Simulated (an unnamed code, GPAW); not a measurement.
# A Sn chain with a Se atom on top of one atom: relaxation, then transmission at several levels

Wanted: T(E) of a Sn chain with a Se atom on top of one atom at a relaxed geometry in two programs, beside the unrelaxed structure.

Calculated with GPAW 26.7.0 and the unnamed code; unnamed-code plane waves; relaxation of the junction with the lead ends held; PAW set soft_1, in the first sound run; inputs show where later runs differ.

## Step 1: Starting point

The cell holds 14 atoms: 13 Sn and 1 Se. Its edges and angles: a = 9.000 Å, b = 9.000 Å, c = 35.750 Å, α = 90.0°, β = 90.0°, γ = 90.0°. Regions: left lead, 6 atoms (6 Sn); channel, 2 atoms (1 Sn and 1 Se); right lead, 6 atoms (6 Sn). Vacuum lies along a and b. The structure is stacked along c, and the current runs across the ab planes.

## Step 2: Relaxation

Transmission follows bond lengths closely, so the atoms between the held lead ends are relaxed first, from a slightly shaken start that lets symmetry break.

Input file input.yaml:

```yaml
crystal:
  lattice:
    - [9.0, 0.0, 0.0]
    - [0.0, 9.0, 0.0]
    - [0.0, 0.0, 35.75]
  atoms:
    - { symbol: Sn, position: [0.5, 0.5, 0.0384615385] }
    - { symbol: Sn, position: [0.5, 0.5, 0.1153846154] }
    - { symbol: Sn, position: [0.5, 0.5, 0.1923076923] }
    - { symbol: Sn, position: [0.5, 0.5, 0.2692307692] }
    - { symbol: Sn, position: [0.5023183992, 0.4967350861, 0.3448334347] }
    - { symbol: Sn, position: [0.4902500981, 0.4988225595, 0.4241238655] }
    - { symbol: Sn, position: [0.5001102421, 0.5017061468, 0.5008586614] }
    - { symbol: Se, position: [0.7606039578, 0.5088409557, 0.4992641329] }
    - { symbol: Sn, position: [0.5012451769, 0.5091319361, 0.5768272008] }
    - { symbol: Sn, position: [0.5003809817, 0.4982937349, 0.6541268754] }
    - { symbol: Sn, position: [0.5, 0.5, 0.7307692308] }
    - { symbol: Sn, position: [0.5, 0.5, 0.8076923077] }
    - { symbol: Sn, position: [0.5, 0.5, 0.8846153846] }
    - { symbol: Sn, position: [0.5, 0.5, 0.9615384615] }
kpoints:
  mp_grid: { grid: [1, 1, 2] }
hamiltonian:
  xc: pbe
  pseudopotentials: { kind: paw, paw: { folder: soft_1 } }
scf:
  occupations: { method: fermi_dirac, width: 0.1 }
relax:
  f_tol: 0.03
  max_steps: 80
  constraints: [{ sites: [0, 1, 2, 3, 10, 11, 12, 13] }]
```

Command:

```console
$ dft run input.yaml --threads 4 --pin off --max-ram 8192MiB --backend cpu --events-out ev --progress --plain --runs-dir out
```

Numbers of over 12 decimals in the logs are rounded to 6 here.

Log:

```text
Engine: dft, aarch64-unknown-linux-gnu
Pseudopotentials: kind: paw
Pseudopotential: Sn, paw, valence charge 14, recommended cutoff 420 eV (normal), soft_1/Sn.paw
Pseudopotential: Se, paw, valence charge 16, recommended cutoff 420 eV (normal), soft_1/Se.paw
Functional definition: PBE
  parameter kappa = 0.804
  parameter beta = 0.066725
  exchange = pbe_x(kappa = kappa, mu = beta*pi^2/3)
  correlation = pbe_c(beta = beta)
Crystal: 14 atoms, lattice volume = 2895.750 Å³
Basis set: ecut = 420 eV, 56539 PW (Γ), exchange–correlation on 128×128×480 points (8 copies of the dense FFT grid, shifted against one another)
Bands: 119, of which v1, the nominal top of the filled ones, is band 99 counted from 1 (98 counted from 0)
Symmetry: 1 space group operations
Space group: P1 (ITA 1), of the structure as read, at distance tolerance 1.4e-4 Å
k-points: 2
Non-local potential: Sn, projectors of the file, l = 0: 2, l = 1: 2, l = 2: 2, l = 3: 1
Non-local potential: Se, projectors of the file, l = 0: 2, l = 1: 2, l = 2: 3, l = 3: 1
PAW form: soft (Blöchl's): semilocal exchange-correlation on the pseudo side does not see the compensation charge
PAW one-centre angular grid: Sn, 590 points (default); XC on 64 Gauss nodes
PAW one-centre angular grid: Se, 590 points (default); XC on 64 Gauss nodes
Initial density: superposition of atomic densities (neutral atoms: chi_scale 0, normalization atom)
Initial wavefunctions: pseudopotential atomic-orbital guess
Functional: x = pbe(κ = 0.804, μ = 0.219515), c = pbe(β = 0.066725)
iter 1 solved again at ethr=2.55e-3 eV; its pass at ethr=3.10e-3 eV (dr2=5.05e0 eV) is discarded
SCF iter   1: F=—  HF=-83769.221869 eV  |F-HF|=—  |Δ(HF+E_count)|=         —  Δρ=7.97e-3  dr2=5.06e0  ethr=2.55e-3  ⟨swp⟩=1.0  Hψ=1272  notcnv=0
preconditioner: auto → LDOS  [metal: Δε(μ)=0.168 eV  Ē_g=5.491 eV  σ=0.100 eV  W_gap=0.39  n_scr=278 (ndim 8)  ℏωp=5.2 eV  f_vac=0.690  D(μ)=16.08/eV (n_scr^D=50)  β→1.0]
SCF iter   2: F=—  HF=-83767.923593 eV  |F-HF|=—  |Δ(HF+E_count)|=    1.30e0  Δρ=3.45e-3  dr2=8.02e-1  ethr=2.55e-3  ⟨swp⟩=4.0  Hψ=363  notcnv=0
SCF iter   3: F=—  HF=-83767.941690 eV  |F-HF|=—  |Δ(HF+E_count)|=   1.81e-2  Δρ=1.37e-3  dr2=1.42e-1  ethr=4.05e-4  ⟨swp⟩=3.0  Hψ=527  notcnv=0
SCF iter   4: F=—  HF=-83767.923362 eV  |F-HF|=—  |Δ(HF+E_count)|=   1.83e-2  Δρ=4.51e-4  dr2=1.58e-2  ethr=7.17e-5  ⟨swp⟩=2.0  Hψ=468  notcnv=0
SCF iter   5: F=—  HF=-83767.922104 eV  |F-HF|=—  |Δ(HF+E_count)|=   1.26e-3  Δρ=1.61e-4  dr2=3.40e-3  ethr=8.00e-6  ⟨swp⟩=2.0  Hψ=425  notcnv=0
SCF iter   6: F=—  HF=-83767.921937 eV  |F-HF|=—  |Δ(HF+E_count)|=   1.67e-4  Δρ=7.26e-5  dr2=9.71e-4  ethr=1.72e-6  ⟨swp⟩=2.0  Hψ=375  notcnv=0
SCF iter   7: F=—  HF=-83767.921942 eV  |F-HF|=—  |Δ(HF+E_count)|=   5.15e-6  Δρ=2.09e-5  dr2=2.79e-5  ethr=4.91e-7  ⟨swp⟩=2.0  Hψ=267  notcnv=0
SCF iter   8: F=-83767.921929 eV  HF=-83767.921936 eV  |F-HF|=7.93e-6  |Δ(HF+E_count)|=   5.81e-6  Δρ=7.96e-6  dr2=1.03e-5  ethr=1.14e-8  ⟨swp⟩=5.0  Hψ=871  notcnv=0
SCF 1 converged in 8 iterations: F = -83767.921929 eV  dr2 = 1.03e-5
  greatest PAW one-centre occupation: 1.000 electrons in one spin orbital (limit 2), on the Se atom at site 7 (counted from 0), in its partial waves of l = 2
relax step   1: F+E_penalty+E_count = -83767.92192853 eV  Δ(F+E_penalty+E_count) = +0.000e0 eV  max|allowed force component| = 2.206e0 eV/Å  Δτ_max = 0.0000 Å  (8 SCF iters, dr2 threshold 2.25e-5 eV, accepted)
Initial density: handed on by an earlier stage of this run
Initial wavefunctions: those handed on with the density
iter 1 solved again at ethr=1.76e-4 eV; its pass at ethr=3.10e-3 eV (dr2=3.49e-1 eV) is discarded
SCF iter   1: F=—  HF=-83768.389463 eV  |F-HF|=—  |Δ(HF+E_count)|=         —  Δρ=1.81e-3  dr2=3.60e-1  ethr=1.76e-4  ⟨swp⟩=2.0  Hψ=845  notcnv=0
preconditioner: auto → LDOS  [metal: Δε(μ)=0.097 eV  Ē_g=5.305 eV  σ=0.100 eV  W_gap=0.24  n_scr=278 (ndim 8)  ℏωp=5.2 eV  f_vac=0.705  D(μ)=15.64/eV (n_scr^D=42)  β→1.0]
SCF iter   2: F=—  HF=-83768.357822 eV  |F-HF|=—  |Δ(HF+E_count)|=   3.16e-2  Δρ=7.43e-4  dr2=4.46e-2  ethr=1.76e-4  ⟨swp⟩=2.0  Hψ=376  notcnv=0
SCF iter   3: F=—  HF=-83768.356017 eV  |F-HF|=—  |Δ(HF+E_count)|=   1.81e-3  Δρ=3.35e-4  dr2=6.38e-3  ethr=2.25e-5  ⟨swp⟩=2.0  Hψ=427  notcnv=0
SCF iter   4: F=—  HF=-83768.354952 eV  |F-HF|=—  |Δ(HF+E_count)|=   1.07e-3  Δρ=7.30e-5  dr2=2.84e-4  ethr=3.22e-6  ⟨swp⟩=2.0  Hψ=430  notcnv=0
SCF iter   5: F=-83768.354957 eV  HF=-83768.354993 eV  |F-HF|=3.57e-5  |Δ(HF+E_count)|=   4.14e-5  Δρ=3.17e-5  dr2=6.09e-5  ethr=5.05e-8  ⟨swp⟩=4.0  Hψ=993  notcnv=0
SCF 2 converged in 5 iterations: F = -83768.354957 eV  dr2 = 6.09e-5
relax step   2: F+E_penalty+E_count = -83768.35495721 eV  Δ(F+E_penalty+E_count) = -4.330e-1 eV  max|allowed force component| = 4.923e-1 eV/Å  Δτ_max = 0.1948 Å  (5 SCF iters, dr2 threshold 1.00e-4 eV, accepted)
SCF iter   1: F=—  HF=-83768.655150 eV  |F-HF|=—  |Δ(HF+E_count)|=         —  Δρ=1.56e-3  dr2=2.07e-1  ethr=2.34e-3  ⟨swp⟩=6.5  Hψ=551  notcnv=0
preconditioner: auto → LDOS  [metal: Δε(μ)=0.095 eV  Ē_g=5.300 eV  σ=0.100 eV  W_gap=0.23  n_scr=278 (ndim 8)  ℏωp=5.2 eV  f_vac=0.706  D(μ)=15.05/eV (n_scr^D=38)  β→1.0]
SCF iter   2: F=—  HF=-83768.651056 eV  |F-HF|=—  |Δ(HF+E_count)|=   4.09e-3  Δρ=6.92e-4  dr2=2.61e-2  ethr=1.04e-4  ⟨swp⟩=2.0  Hψ=486  notcnv=0
SCF iter   3: F=—  HF=-83768.647236 eV  |F-HF|=—  |Δ(HF+E_count)|=   3.82e-3  Δρ=3.91e-4  dr2=8.36e-3  ethr=1.32e-5  ⟨swp⟩=3.0  Hψ=492  notcnv=0
SCF iter   4: F=—  HF=-83768.645361 eV  |F-HF|=—  |Δ(HF+E_count)|=   1.88e-3  Δρ=1.19e-4  dr2=7.80e-4  ethr=4.22e-6  ⟨swp⟩=2.0  Hψ=409  notcnv=0
SCF iter   5: F=—  HF=-83768.645226 eV  |F-HF|=—  |Δ(HF+E_count)|=   1.35e-4  Δρ=2.65e-5  dr2=4.31e-5  ethr=3.94e-7  ⟨swp⟩=2.0  Hψ=420  notcnv=0
SCF iter   6: F=-83768.645225 eV  HF=-83768.645226 eV  |F-HF|=8.18e-7  |Δ(HF+E_count)|=   6.81e-8  Δρ=6.79e-6  dr2=2.80e-6  ethr=7.65e-9  ⟨swp⟩=6.0  Hψ=898  notcnv=0
SCF 3 converged in 6 iterations: F = -83768.645225 eV  dr2 = 2.80e-6
relax step   3: F+E_penalty+E_count = -83768.64522529 eV  Δ(F+E_penalty+E_count) = -2.903e-1 eV  max|allowed force component| = 6.748e-1 eV/Å  Δτ_max = 0.2000 Å  (6 SCF iters, dr2 threshold 1.51e-5 eV, accepted)
[... from here on, the SCF cycles and remarks between the steps are left out ...]
relax step   4: F+E_penalty+E_count = -83768.94594862 eV  Δ(F+E_penalty+E_count) = -3.007e-1 eV  max|allowed force component| = 6.182e-1 eV/Å  Δτ_max = 0.1949 Å  (6 SCF iters, dr2 threshold 2.85e-5 eV, accepted)
relax step   5: F+E_penalty+E_count = -83769.14727302 eV  Δ(F+E_penalty+E_count) = -2.013e-1 eV  max|allowed force component| = 2.865e-1 eV/Å  Δτ_max = 0.1948 Å  (5 SCF iters, dr2 threshold 1.00e-4 eV, accepted)
relax step   6: F+E_penalty+E_count = -83769.20518227 eV  Δ(F+E_penalty+E_count) = -5.791e-2 eV  max|allowed force component| = 1.539e-1 eV/Å  Δτ_max = 0.2000 Å  (6 SCF iters, dr2 threshold 1.76e-5 eV, accepted)
relax step   7: F+E_penalty+E_count = -83769.25213870 eV  Δ(F+E_penalty+E_count) = -4.696e-2 eV  max|allowed force component| = 1.645e-1 eV/Å  Δτ_max = 0.1951 Å  (6 SCF iters, dr2 threshold 5.09e-6 eV, accepted)
relax step   8: F+E_penalty+E_count = -83769.30265302 eV  Δ(F+E_penalty+E_count) = -5.051e-2 eV  max|allowed force component| = 2.598e-1 eV/Å  Δτ_max = 0.1949 Å  (6 SCF iters, dr2 threshold 7.81e-6 eV, accepted)
relax step   9: F+E_penalty+E_count = -83769.35874145 eV  Δ(F+E_penalty+E_count) = -5.609e-2 eV  max|allowed force component| = 2.847e-1 eV/Å  Δτ_max = 0.1935 Å  (5 SCF iters, dr2 threshold 6.75e-5 eV, accepted)
relax step  10: F+E_penalty+E_count = -83769.43739881 eV  Δ(F+E_penalty+E_count) = -7.866e-2 eV  max|allowed force component| = 2.515e-1 eV/Å  Δτ_max = 0.1952 Å  (5 SCF iters, dr2 threshold 8.11e-5 eV, accepted)
relax step  11: F+E_penalty+E_count = -83769.49731819 eV  Δ(F+E_penalty+E_count) = -5.992e-2 eV  max|allowed force component| = 2.889e-1 eV/Å  Δτ_max = 0.1949 Å  (5 SCF iters, dr2 threshold 4.94e-5 eV, accepted)
relax step  12: F+E_penalty+E_count = -83769.54274935 eV  Δ(F+E_penalty+E_count) = -4.543e-2 eV  max|allowed force component| = 4.004e-1 eV/Å  Δτ_max = 0.1946 Å  (5 SCF iters, dr2 threshold 6.51e-5 eV, accepted)
relax step  13: F+E_penalty+E_count = -83769.60287632 eV  Δ(F+E_penalty+E_count) = -6.013e-2 eV  max|allowed force component| = 1.988e-1 eV/Å  Δτ_max = 0.2000 Å  (5 SCF iters, dr2 threshold 1.00e-4 eV, accepted)
relax step  14: F+E_penalty+E_count = -83769.63180253 eV  Δ(F+E_penalty+E_count) = -2.893e-2 eV  max|allowed force component| = 9.201e-2 eV/Å  Δτ_max = 0.1909 Å  (6 SCF iters, dr2 threshold 9.74e-6 eV, accepted)
relax step  15: F+E_penalty+E_count = -83769.64795220 eV  Δ(F+E_penalty+E_count) = -1.615e-2 eV  max|allowed force component| = 8.038e-2 eV/Å  Δτ_max = 0.1973 Å  (7 SCF iters, dr2 threshold 1.81e-6 eV, accepted)
relax step  16: F+E_penalty+E_count = -83769.66439651 eV  Δ(F+E_penalty+E_count) = -1.644e-2 eV  max|allowed force component| = 7.180e-2 eV/Å  Δτ_max = 0.1950 Å  (7 SCF iters, dr2 threshold 1.38e-6 eV, accepted)
relax step  17: F+E_penalty+E_count = -83769.67503525 eV  Δ(F+E_penalty+E_count) = -1.064e-2 eV  max|allowed force component| = 9.545e-2 eV/Å  Δτ_max = 0.1952 Å  (6 SCF iters, dr2 threshold 3.93e-6 eV, accepted)
relax step  18: F+E_penalty+E_count = -83769.67812408 eV  Δ(F+E_penalty+E_count) = -3.089e-3 eV  max|allowed force component| = 7.493e-2 eV/Å  Δτ_max = 0.0916 Å  (6 SCF iters, dr2 threshold 7.27e-6 eV, accepted)
relax step  19: F+E_penalty+E_count = -83769.67964117 eV  Δ(F+E_penalty+E_count) = -1.517e-3 eV  max|allowed force component| = 3.455e-2 eV/Å  Δτ_max = 0.0463 Å  (5 SCF iters, dr2 threshold 3.46e-6 eV, accepted)
relax step  20: F+E_penalty+E_count = -83769.68071570 eV  Δ(F+E_penalty+E_count) = -1.075e-3 eV  max|allowed force component| = 2.760e-2 eV/Å  Δτ_max = 0.0721 Å  (7 SCF iters, accepted)
relax step  21: F+E_penalty+E_count = -83769.68130458 eV  Δ(F+E_penalty+E_count) = -5.889e-4 eV  max|allowed force component| = 2.777e-2 eV/Å  Δτ_max = 0.0524 Å  (7 SCF iters, accepted)
SCF iter   1: F=—  HF=-83769.683592 eV  |F-HF|=—  |Δ(HF+E_count)|=         —  Δρ=7.31e-4  dr2=2.15e-2  ethr=9.67e-5  ⟨swp⟩=4.5  Hψ=656  notcnv=0
preconditioner: auto → LDOS  [metal: Δε(μ)=0.042 eV  Ē_g=5.257 eV  σ=0.100 eV  W_gap=0.10  n_scr=278 (ndim 8)  ℏωp=5.2 eV  f_vac=0.702  D(μ)=15.06/eV (n_scr^D=38)  β→1.0]
SCF iter   2: F=—  HF=-83769.683386 eV  |F-HF|=—  |Δ(HF+E_count)|=   2.06e-4  Δρ=4.20e-4  dr2=1.08e-2  ethr=1.09e-5  ⟨swp⟩=2.0  Hψ=462  notcnv=0
SCF iter   3: F=—  HF=-83769.681675 eV  |F-HF|=—  |Δ(HF+E_count)|=   1.71e-3  Δρ=1.17e-4  dr2=9.68e-4  ethr=5.44e-6  ⟨swp⟩=2.0  Hψ=425  notcnv=0
SCF iter   4: F=—  HF=-83769.681617 eV  |F-HF|=—  |Δ(HF+E_count)|=   5.78e-5  Δρ=3.14e-5  dr2=6.09e-5  ethr=4.89e-7  ⟨swp⟩=2.0  Hψ=425  notcnv=0
SCF iter   5: F=—  HF=-83769.681862 eV  |F-HF|=—  |Δ(HF+E_count)|=   2.45e-4  Δρ=1.31e-5  dr2=7.29e-6  ethr=3.07e-8  ⟨swp⟩=2.0  Hψ=437  notcnv=0
SCF iter   6: F=—  HF=-83769.681863 eV  |F-HF|=—  |Δ(HF+E_count)|=   4.97e-7  Δρ=3.27e-6  dr2=6.06e-7  ethr=3.68e-9  ⟨swp⟩=2.0  Hψ=432  notcnv=0
SCF iter   7: F=—  HF=-83769.681863 eV  |F-HF|=—  |Δ(HF+E_count)|=   3.02e-7  Δρ=1.41e-6  dr2=1.06e-7  ethr=5.05e-11  ⟨swp⟩=5.5  Hψ=903  notcnv=0
SCF iter   8: F=-83769.681863 eV  HF=-83769.681863 eV  |F-HF|=5.20e-9  |Δ(HF+E_count)|=   6.71e-9  Δρ=3.51e-7  dr2=1.16e-8  ethr=5.05e-11  ⟨swp⟩=5.0  Hψ=753  notcnv=0
SCF 22 converged in 8 iterations: F = -83769.681863 eV  dr2 = 1.16e-8
relax step  22: F+E_penalty+E_count = -83769.68186305 eV  Δ(F+E_penalty+E_count) = -5.585e-4 eV  max|allowed force component| = 1.331e-2 eV/Å  Δτ_max = 0.1054 Å  (8 SCF iters, accepted)
SCF converged after 8 iterations
Free energy (F): -83769.681863 eV
Harris-Foulkes:  -83769.681863 eV  (|F-HF|=5.20e-9)
Internal energy: -83769.188092 eV  (E = F + TS)
E sigma→0 (E₀):  -83769.434978 eV
Entropy (-TS):   -0.493771 eV (-35.269 meV/atom)
Fermi energy:    -2.430046 eV
--- Per-component energies (eV) ---
  E_band       = -3957.744151
  E_kinetic    = 2263.036565
  E_local      = -45145.414236  (includes V_loc(G=0)·N_el)
  E_nonlocal   = 1528.774866
  E_hartree    = 21436.187996
  E_xc         = -1696.939784
  E_vxc        = -1098.037112  (∫ρ·V_xc dr)
  E_paw        = -58921.440801  (= ΣΔE_a)
  E_vpaw       = -4378.484720  (= ΣTr[D̂ρ^β])
  E_aug_tail   = 0.003444  (compensation charges beyond the density's cutoff)
  E_ewald      = -3233.396143
  E_smearing   = -0.493771  (= −TS)
  E_closure    = -0.000000  (closes the sum)
  Σ components = -83769.681863   (vs F -83769.681863, Δ=0.00e0)
--- Forces (eV/Å), atoms counted from 1 ---
  atom   1  Sn    -0.00273091     0.00374911    -0.20619868
  atom   2  Sn     0.05364883    -0.01146423     0.14949593
  atom   3  Sn     0.01929810    -0.00350197     0.05546601
  atom   4  Sn    -0.08858399     0.01441468     0.50532176
  atom   5  Sn     0.00378835     0.00414180    -0.00431718
  atom   6  Sn     0.00290068    -0.00388247     0.00180631
  atom   7  Sn     0.00228744    -0.00741841    -0.01331493
  atom   8  Se    -0.00840611     0.00883363     0.01020817
  atom   9  Sn     0.00591366     0.00137773    -0.00143649
  atom  10  Sn    -0.00027150    -0.00544719     0.00804917
  atom  11  Sn     0.10933521    -0.02483242    -0.51231146
  atom  12  Sn    -0.01783941     0.00395610    -0.07011929
  atom  13  Sn    -0.11032463     0.03042712     0.04607800
  atom  14  Sn     0.03098740    -0.01034487     0.03124411
  max |Σ_I F_I| component: 2.86e-5 eV/Å
--- Relaxed structure (22 steps of the walk, 22 accepted, 0 SCFs on fresh bases) ---
  F+E_penalty+E_count = -83769.68186305 eV   max|allowed force component| = 1.331e-2 eV/Å
  atoms:
    - { symbol: Sn, position: [0.5, 0.5, 0.0384615385] }
    - { symbol: Sn, position: [0.5, 0.5, 0.1153846154] }
    - { symbol: Sn, position: [0.5, 0.5, 0.1923076923] }
    - { symbol: Sn, position: [0.5, 0.5, 0.2692307692] }
    - { symbol: Sn, position: [0.603224, 0.486117, 0.342218] }
    - { symbol: Sn, position: [0.409890, 0.513194, 0.410352] }
    - { symbol: Sn, position: [0.382657, 0.523122, 0.510801] }
    - { symbol: Se, position: [0.605650, 0.488859, 0.464361] }
    - { symbol: Sn, position: [0.517144, 0.501646, 0.586931] }
    - { symbol: Sn, position: [0.380194, 0.530561, 0.655513] }
    - { symbol: Sn, position: [0.5, 0.5, 0.7307692308] }
    - { symbol: Sn, position: [0.5, 0.5, 0.8076923077] }
    - { symbol: Sn, position: [0.5, 0.5, 0.8846153846] }
    - { symbol: Sn, position: [0.5, 0.5, 0.9615384615] }
```

It took 3.6 min on 4 threads of Arm Neoverse V1, shared host; peak memory 3.5 GiB; 14 min of CPU time.

Step by step:

```
step  energy less that of the first step (eV)  largest force component (eV/Å)
   1                                   0.0000                          2.2064
   2                                  -0.4330                          0.4923
   3                                  -0.7233                          0.6748
   4                                  -1.0240                          0.6182
   5                                  -1.2253                          0.2865
   6                                  -1.2833                          0.1539
   7                                  -1.3302                          0.1645
   8                                  -1.3807                          0.2598
   9                                  -1.4368                          0.2847
  10                                  -1.5155                          0.2515
  11                                  -1.5754                          0.2889
  12                                  -1.6208                          0.4004
  13                                  -1.6809                          0.1988
  14                                  -1.7099                          0.0920
  15                                  -1.7260                          0.0804
  16                                  -1.7425                          0.0718
  17                                  -1.7531                          0.0955
  18                                  -1.7562                          0.0749
  19                                  -1.7577                          0.0345
  20                                  -1.7588                          0.0276
  21                                  -1.7594                          0.0278
  22                                  -1.7599                          0.0133
```

The atoms that moved most (Å):

```
atom      dx      dy      dz  length
 Se8  -1.395  -0.180  -1.248   1.880
 Sn7  -1.057   0.193   0.355   1.132
Sn10  -1.082   0.290   0.050   1.121
 Sn5   0.908  -0.096  -0.093   0.918
 Sn6  -0.723   0.129  -0.492   0.884
 Sn9   0.143  -0.067   0.361   0.394
```

This step gave:

```
free energy         : -83769.6819 eV
smearing term TS    : 0.4938 eV
symmetry operations : 1
```

The relaxation lowered the energy of the cell by 1.76 eV.

[end of part 1 of 4]

[Logs are printed without paths, hosts, clocks, repeated set-up lines and the standing remarks that a program may print on its own settings, such as how far it seeks lower states.]

[Hosts, paths, dates, database ids (printed as entryN), source tags and the programs' standing remarks are cut or masked in the printed files.]
